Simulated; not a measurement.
The calculation used DFT PBE, scalar-relativistic, plane waves, PAW. Settings: cutoff 420 eV, Γ-centred meshes spaced at most about 0.3 Å⁻¹, and about 0.25 Å⁻¹ or finer for metals (2π included), Gaussian smearing. Collinear spin in cells that started with moments and kept them past the coarse steps, no spin elsewhere.

These are static total energies at zero pressure.

Two forms of Ti3N2O were relaxed alike.

A. (site moments Ti 0.3 (×3) μB)

```
CELL_PARAMETERS angstrom
2.49839 1.44245 2.72912
-2.49839 1.44245 2.72912
0.00000 -2.88490 2.72912
ATOMIC_POSITIONS crystal
Ti 0.32852 0.00000 0.67148
Ti 0.00000 0.67148 0.32852
Ti 0.67148 0.32852 0.00000
N 0.16838 0.16838 0.16838
N 0.83162 0.83162 0.83162
O 0.50000 0.50000 0.50000
```

B. (no spin)

```
CELL_PARAMETERS angstrom
3.00427 0.00000 0.00000
-1.50213 2.60177 0.00000
0.00000 0.00000 7.45524
ATOMIC_POSITIONS crystal
Ti 0.33333 0.66667 0.68070
Ti 0.66667 0.33333 0.31930
Ti 0.00000 0.00000 0.00000
N 0.33333 0.66667 0.16678
N 0.66667 0.33333 0.83322
O 0.00000 0.00000 0.50000
```

Problem. Which form is favoured at zero pressure, and by what margin per atom?

Solution. B is lower, by 177 meV/atom. A has N and O ordered on tungsten carbide sites, space group R32 (No. 155), 9.8 Å³/atom and no gap on its mesh; B has N and O ordered on rock salt sites, space group P-3m1 (No. 164), 9.7 Å³/atom and no gap. Their magnetic states differ too. In A, around Ti lie 4 N at 2.14–2.15 Å, 2 O at 2.16 Å and 8 Ti at 2.73–2.91 Å; around N lie 6 Ti at 2.14–2.15 Å; O is surrounded by 6 Ti at 2.16 Å. In B, Ti on a site of symmetry 3m is surrounded by 3 N at 2.07 Å and 3 O at 2.20 Å; N has 6 Ti at 2.07–2.13 Å; around O lie 6 Ti at 2.20 Å; 1 more site not described. Both come from invented guesses.

Another magnetic order may lie lower. Cells relaxed within their symmetry can be saddle points.

Of two of the runs behind this (PBE cell relaxation; inputs of 6 atoms), the shorter took 2.9 min of wall time and the longer 11 min, on one thread of Intel Xeon at 2.5 GHz (Skylake/Cascade Lake). Launch command: `dft run input.yaml --threads 1 --pin off --max-ram 2560MiB --backend cpu --events-out ev --progress --plain --runs-dir out`. The hosts were shared with other jobs. The program was a development build.
